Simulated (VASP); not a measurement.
# SnTe (Fm-3m) in VASP: settings compared

SnTe is run at these levels: PBE+D4, r2SCAN+D4; tasks: single point, relaxation of cell and atoms.

Program: VASP 6.6.1. These are calculated values, not measurements. Logs are shortened: lines on timing, memory, paths and dates and some standing lists are left out, and cuts for length are marked.

**Measured values to compare with.**

From a printed reference work, textbook, for a bulk crystal of SnTe at 300 K: band gap 0.18 eV (direct).

The results are compared with them further down.

**1. The cell of the first run**

The structure is cubic, space group Fm-3m (No. 225). The conventional cell has a = 6.302 Å, b = 6.302 Å, c = 6.302 Å, α = 90.00°, β = 90.00°, γ = 90.00°. Sn (site symmetry m-3m) has 6 Te at 3.15 Å within 4.1 Å. Within 4.1 Å of Te (site symmetry m-3m) lie 6 Sn at 3.15 Å.

**2. Single point, PBE+D4**

Contents of INCAR:

```
SYSTEM = SnTe
  PREC = Accurate
  ENCUT = 500
  EDIFF = 1E-6
  ISMEAR = 0
  SIGMA = 0.01
  LREAL = .FALSE.
  LASPH = .TRUE.
  NELM = 120
  ALGO = Normal
  ISIF = 2
  LWAVE = .FALSE.
  LCHARG = .FALSE.
  GGA = PE
  IVDW = 13
  NBANDS = 17
  GGA_COMPAT = .FALSE.
```

Contents of KPOINTS:

```
regular mesh
0
G
  6 6 6
  0 0 0
```

Contents of POSCAR:

```
SnTe
1.0
    0.0000000000      3.1508500000      3.1508500000
    3.1508500000      0.0000000000      3.1508500000
    3.1508500000      3.1508500000      0.0000000000
Sn Te
1 1
Direct
    0.0000000000      0.0000000000      0.0000000000
    0.5000000000      0.5000000000      0.5000000000
```

Potentials or basis: VASP PAW PBE potentials, release 64 (Sn_d, Te).

Started as:

```console
> cat potpaw_PBE.64/Sn_d/POTCAR potpaw_PBE.64/Te/POTCAR > POTCAR
> mpirun -np 1 vasp_std > vasp.out
```

OUTCAR:

```text
SYSTEM = SnTe
   PREC = Accurate
   ENCUT = 500
   EDIFF = 1E-6
   ISMEAR = 0
   LREAL = .FALSE.
   LASPH = .TRUE.
   NELM = 120
   ISIF = 2
   GGA = PE
   IVDW = 13

 ion  position               nearest neighbor table
   1  0.000  0.000  0.000-   2 3.15   2 3.15   2 3.15   2 3.15   2 3.15   2 3.15
   2  0.500  0.500  0.500-   1 3.15   1 3.15   1 3.15   1 3.15   1 3.15   1 3.15

  LATTYP: Found a face centered cubic cell.
 ALAT       =     6.3017000000

  Lattice vectors:

 A1 = (   0.0000000000,   3.1508500000,   3.1508500000)
 A2 = (   3.1508500000,   0.0000000000,   3.1508500000)
 A3 = (   3.1508500000,   3.1508500000,   0.0000000000)

Analysis of symmetry for initial positions (statically):
=====================================================================
 Subroutine PRICEL returns:
 Original cell was already a primitive cell.

 Routine SETGRP: Setting up the symmetry group for a
 face centered cubic supercell.

 Subroutine GETGRP returns: Found 48 space group operations
 (whereof 48 operations were pure point group operations)
 out of a pool of 48 trial point group operations.

The static configuration has the point symmetry O_h .

Analysis of symmetry for dynamics (positions and initial velocities):
=====================================================================
 Subroutine PRICEL returns:
 Original cell was already a primitive cell.

 Routine SETGRP: Setting up the symmetry group for a
 face centered cubic supercell.

 Subroutine GETGRP returns: Found 48 space group operations
 (whereof 48 operations were pure point group operations)
 out of a pool of 48 trial point group operations.

The dynamic configuration has the point symmetry O_h .

 Subroutine INISYM returns: Found 48 space group operations
 (whereof 48 operations are pure point group operations),
 and found     1 'primitive' translations

----------------------------------------------------------------------------------------

                                     Primitive cell

  volume of cell :      62.5624

  direct lattice vectors                    reciprocal lattice vectors
     0.000000000  3.150850000  3.150850000    -0.158687338  0.158687338  0.158687338
     3.150850000  0.000000000  3.150850000     0.158687338 -0.158687338  0.158687338
     3.150850000  3.150850000  0.000000000     0.158687338  0.158687338 -0.158687338

  length of vectors
     4.455974803  4.455974803  4.455974803     0.274854533  0.274854533  0.274854533

  position of ions in fractional coordinates (direct lattice)
     0.000000000  0.000000000  0.000000000
     0.500000000  0.500000000  0.500000000

  ion indices of the primitive-cell ions
   primitive index   ion index
                 1           1
                 2           2

----------------------------------------------------------------------------------------

 KPOINTS: regular mesh

Automatic generation of k-mesh.
 Grid dimensions read from file:
 generate k-points for:    6    6    6

 Generating k-lattice:

  Cartesian coordinates                     Fractional coordinates (reciprocal lattice)
    -0.026447890  0.026447890  0.026447890     0.166666667  0.000000000  0.000000000
     0.026447890 -0.026447890  0.026447890     0.000000000  0.166666667  0.000000000
     0.026447890  0.026447890 -0.026447890     0.000000000  0.000000000  0.166666667

  Length of vectors
     0.045809089  0.045809089  0.045809089

  Shift w.r.t. Gamma in fractional coordinates (k-lattice)
     0.000000000  0.000000000  0.000000000

 Subroutine IBZKPT returns following result:
 ===========================================

 Found     16 irreducible k-points:

 Following reciprocal coordinates:
            Coordinates               Weight
  0.000000  0.000000  0.000000      1.000000
  0.166667  0.000000  0.000000      8.000000
  0.333333  0.000000  0.000000      8.000000
  0.500000  0.000000  0.000000      4.000000
  0.166667  0.166667  0.000000      6.000000
  0.333333  0.166667  0.000000     24.000000
[... 8 lines left out ...]
 -0.333333  0.333333  0.166667     24.000000
 -0.333333  0.500000  0.166667     12.000000
   k-points           NKPTS =     16   k-points in BZ     NKDIM =     16   number of bands    NBANDS=     17
   number of dos      NEDOS =    301   number of ions     NIONS =      2
   total plane-waves  NPLWV =  32768
   dimension x,y,z NGX =    32 NGY =   32 NGZ =   32
   dimension x,y,z NGXF=    64 NGYF=   64 NGZF=   64
   ions per type =               1   1
   NGX,Y,Z   is equivalent  to a cutoff of  11.94, 11.94, 11.94 a.u.
   NGXF,Y,Z  is equivalent  to a cutoff of  23.88, 23.88, 23.88 a.u.
 SYSTEM =  SnTe
   PREC   = accura    normal or accurate (medium, high low for compatibility)
   ISTART =      0    job   : 0-new  1-cont  2-samecut
   ICHARG =      2    charge: 1-file 2-atom 10-const
   ISPIN  =      1    spin polarized calculation?
   LNONCOLLINEAR =      F non collinear calculations
   LSORBIT =      F    spin-orbit coupling
   LASPH  =      T    aspherical Exc in radial PAW
   ENCUT  =  500.0 eV  36.75 Ry    6.06 a.u.   8.12  8.12  8.12*2*pi/ulx,y,z
   NELM   =    120;   NELMIN=  2; NELMDL= -5     # of ELM steps
   EDIFF  = 0.1E-05   stopping-criterion for ELM
   LREAL  =      F    real-space projection
   EDIFFG = 0.1E-04   stopping-criterion for IOM
   NSW    =      0    number of steps for IOM
   IBRION =     -1    ionic relax: 0-MD 1-quasi-New 2-CG
   NFREE  =      0    steps in history (QN), initial steepest desc. (CG)
   ISIF   =      2    stress and relaxation
   ISYM   =      2    0-nonsym 1-usesym 2-fastsym
   POTIM  = 0.5000    time-step for ionic-motion
   TEBEG  =    0.0;   TEEND  =   0.0 temperature during run
   PSTRESS=    0.0 pullay stress
   NELECT =      20.0000    total number of electrons
   NUPDOWN=      -1.0000    fix difference up-down
   EMIN   =  10.00;   EMAX   =-10.00  energy-range for DOS
   EFERMI =   0.00;   METHOD = LEGACY
   ISMEAR =     0;   SIGMA  =   0.01  broadening in eV -4-tet -1-fermi 0-gaus
   EFERMI_NEDOS =   21; number of points for ismear=-14 and -15
   IALGO  =     38    algorithm
   IMIX   =      4    mixing-type and parameters
     AMIX     =   0.40;   BMIX     =  1.00
     AMIX_MAG =   1.60;   BMIX_MAG =  1.00
  volume/ion in A,a.u.               =      31.28       211.10
  Fermi-wavevector in a.u.,A,eV,Ry     =   1.119387  2.115336 17.048485  1.253028
  Thomas-Fermi vector in A             =   2.256026
   LORBIT       =      0    0 simple, 1 ext, 2 COOP (PROOUT), +10 PAW based schemes
   GGA     = PE    functional components
   LHFCALC =     F    Hartree Fock is set to
   AEXX    =    0.0000 exact exchange contribution
   IVDW    =    13    specifies the selected vdW correction
   LEPSILON=     F    determine dielectric tensor
   LRPA    =     F    only Hartree local field effects (RPA)
 non-spin polarized calculation
 Gauss-broadening in eV      SIGMA  =   0.01
  energy-cutoff  :      500.00
  volume of cell :       62.56
 maximum number of plane-waves:      1639
   NGX = 17   NGY = 17   NGZ = 17

 number of electron      20.0000011 magnetization

 Free energy of the ion-electron system (eV)
  ---------------------------------------------------
  ext. energy  EPLUGINS =         0.00000000
  ---------------------------------------------------
  free energy    TOTEN  =        -7.54236898 eV

  energy without entropy =       -7.54236898  energy(sigma->0) =       -7.54236898

 E-fermi :   7.0127     XC(G=0):  -9.5000

 val. band max:        6.9632810056   @ k =   0.5000   0.0000   0.0000
 cond. band min:       7.0601546630   @ k =   0.5000   0.0000   0.0000
 fundamental gap:      0.0968736574
 Fermi energy:         7.0127194859

 k-point     1 :       0.0000    0.0000    0.0000
  band No.  band energies     occupation
      1     -14.9636      2.00000
      2     -14.9636      2.00000
      3     -14.9574      2.00000
      4     -14.9574      2.00000
      5     -14.9574      2.00000
      6      -5.8516      2.00000
[... 9 lines left out ...]
     16      11.7039      0.00000
     17      13.7793      0.00000

 k-point     2 :       0.1667    0.0000    0.0000
  band No.  band energies     occupation
      1     -14.9647      2.00000
      2     -14.9647      2.00000
      3     -14.9569      2.00000
      4     -14.9558      2.00000
      5     -14.9558      2.00000
      6      -5.6202      2.00000
[... 9 lines left out ...]
     16      12.2625      0.00000
     17      15.3638      0.00000

 k-point     3 :       0.3333    0.0000    0.0000
  band No.  band energies     occupation
      1     -14.9673      2.00000
      2     -14.9673      2.00000
      3     -14.9561      2.00000
      4     -14.9523      2.00000
      5     -14.9523      2.00000
      6      -5.0176      2.00000
[... 9 lines left out ...]
     16      13.7840      0.00000
     17      17.6554      0.00000

 k-point     4 :       0.5000    0.0000    0.0000
  band No.  band energies     occupation
      1     -14.9687      2.00000
      2     -14.9687      2.00000
      3     -14.9557      2.00000
      4     -14.9504      2.00000
      5     -14.9504      2.00000
      6      -4.5696      2.00000
[... 9 lines left out ...]
     16      15.7955      0.00000
     17      15.7955      0.00000
[... 183 lines left out ...]
      1     -14.9733      2.00000
      2     -14.9637      2.00000
      3     -14.9570      2.00000
      4     -14.9509      2.00000
      5     -14.9495      2.00000
      6      -4.5924      2.00000
[... 9 lines left out ...]
     16      15.3211      0.00000
     17      15.9846      0.00000

 k-point    15 :      -0.3333    0.3333    0.1667
  band No.  band energies     occupation
      1     -14.9737      2.00000
      2     -14.9648      2.00000
      3     -14.9541      2.00000
      4     -14.9532      2.00000
      5     -14.9480      2.00000
      6      -4.2862      2.00000
[... 9 lines left out ...]
     16      16.8217      0.00000
     17      16.9304      0.00000

 k-point    16 :      -0.3333    0.5000    0.1667
  band No.  band energies     occupation
      1     -14.9772      2.00000
      2     -14.9621      2.00000
      3     -14.9576      2.00000
      4     -14.9503      2.00000
      5     -14.9465      2.00000
      6      -4.2022      2.00000
[... 9 lines left out ...]
     16      17.0400      0.00000
     17      18.2009      0.00000

------------------------ aborting loop because EDIFF is reached ----------------------------------------

  DFT-D4 for vdW energy calculation

  Edisp (eV):   -0.88083

  FORCE on cell =-STRESS in cart. coord.  units (eV):
  Direction    XX          YY          ZZ          XY          YZ          ZX
  --------------------------------------------------------------------------------------
  -------------------------------------------------------------------------------------
  Total      -0.00186    -0.00186    -0.00186     0.00000     0.00000     0.00000
  in kB      -0.04752    -0.04752    -0.04752     0.00000     0.00000     0.00000
  external pressure =       -0.05 kB  Pullay stress =        0.00 kB

 VOLUME and BASIS-vectors are now :
 -----------------------------------------------------------------------------
  energy-cutoff  :      500.00
  volume of cell :       62.56
      direct lattice vectors                 reciprocal lattice vectors
     0.000000000  3.150850000  3.150850000    -0.158687338  0.158687338  0.158687338
     3.150850000  0.000000000  3.150850000     0.158687338 -0.158687338  0.158687338
     3.150850000  3.150850000  0.000000000     0.158687338  0.158687338 -0.158687338

 POSITION                                       TOTAL-FORCE (eV/Angst)
 -----------------------------------------------------------------------------------
      0.00000      0.00000      0.00000         0.000000      0.000000     -0.000000
      3.15085      3.15085      3.15085         0.000000     -0.000000      0.000000
 -----------------------------------------------------------------------------------
    total drift:                                0.000000     -0.000000     -0.000000

  FREE ENERGIE OF THE ION-ELECTRON SYSTEM (eV)
  ---------------------------------------------------
  free  energy   TOTEN  =        -8.4231983858 eV

  energy  without entropy=       -8.4231983858  energy(sigma->0) =       -8.42319839
```

Wall time 9.7 s (1 thread of Intel Xeon 8481C, shared host); peak memory 0.18 GiB.

What came out:

```
Free energy                : -8.4232 eV
Pressure                   : 0.0 GPa
Band gap on the k mesh     : 0.10 eV
Dispersion energy per atom : -0.440 eV
```

Caveat: semilocal functionals underestimate gaps, and a narrow one can read as zero; spin-orbit coupling is left out, which moves the levels of the heavy elements.

(Continued in part 2 of 2.)
